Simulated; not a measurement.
The calculation used DFT PBE, scalar-relativistic, plane waves, PAW. The screen uses 420 eV, coarse Γ-centred meshes (up to 0.6 Å⁻¹ on the start cell), Gaussian smearing of 0.2 eV, tolerances of 0.08 eV/Å and 0.8 GPa and 16 steps at most, with the symmetry of each start kept. No spin polarisation. Energies are free energies per atom, good to about 0.1 eV/atom between metallic cells, end volumes are rough, and groups of ends are read at 0.1 Å.

Two trial cells of In6As, not yet relaxed:

A.

```
In As
1.0
     4.02159    2.32186    3.68501
    -4.02159    2.32186    3.68501
     0.00000   -4.64373    3.68501
In As
6 1
Cartesian
  -1.6134 2.3219 3.6850
  -1.2041 -2.5582 3.6850
  2.8175 0.2363 3.6850
  1.6134 2.3219 3.6850
  -2.8175 0.2363 3.6850
  1.2041 -2.5582 3.6850
  0.0000 0.0000 0.0000
```

B.

```
In As
1.0
    -3.89241    3.89241    3.89241
     3.89241   -3.89241    3.89241
     3.89241    3.89241   -3.89241
In As
6 1
Cartesian
  2.2696 0.0000 0.0000
  5.5152 0.0000 0.0000
  0.0000 2.2696 0.0000
  0.0000 5.5152 0.0000
  0.0000 0.0000 2.2696
  0.0000 0.0000 5.5152
  0.0000 0.0000 0.0000
```

Problem. Which is lower as given, and which after relaxing?

Solution. As given, B is lower by 0.17 eV/atom. Relaxed, A is lower by 0.24 eV/atom, so the order turns round. A goes from R-3m at 29.5 Å³/atom to R-3m at 32.7 Å³/atom and gains 1.38 eV/atom. B goes from Im-3m at 33.7 Å³/atom to Im-3m at 40.2 Å³/atom and gains 0.97 eV/atom. The closest pair in A goes from In–As and In–In at 2.41 Å to In–As and In–In at 3.02 Å. The closest pair in B goes from In–As at 2.27 Å to In–As at 2.74 Å. At the end: counting In atoms around As (those within 1.25 times the shortest such distance or 1.15 times the sum of covalent radii), A and B both have As 6. The lowest end among all the guesses of this search lies 0.22 eV/atom under the better of the two.

Run times: of two of the runs behind this (PBE cell relaxation; inputs of 7 atoms), the shorter took 27 s of wall time and the longer 54 s, on one thread of Intel Xeon at 2.7 GHz. Launch command: `dft run input.yaml --threads 1 --pin off --max-ram 2560MiB --backend cpu --events-out ev --progress --plain --runs-dir out`. The hosts were shared, and the program was a development build.
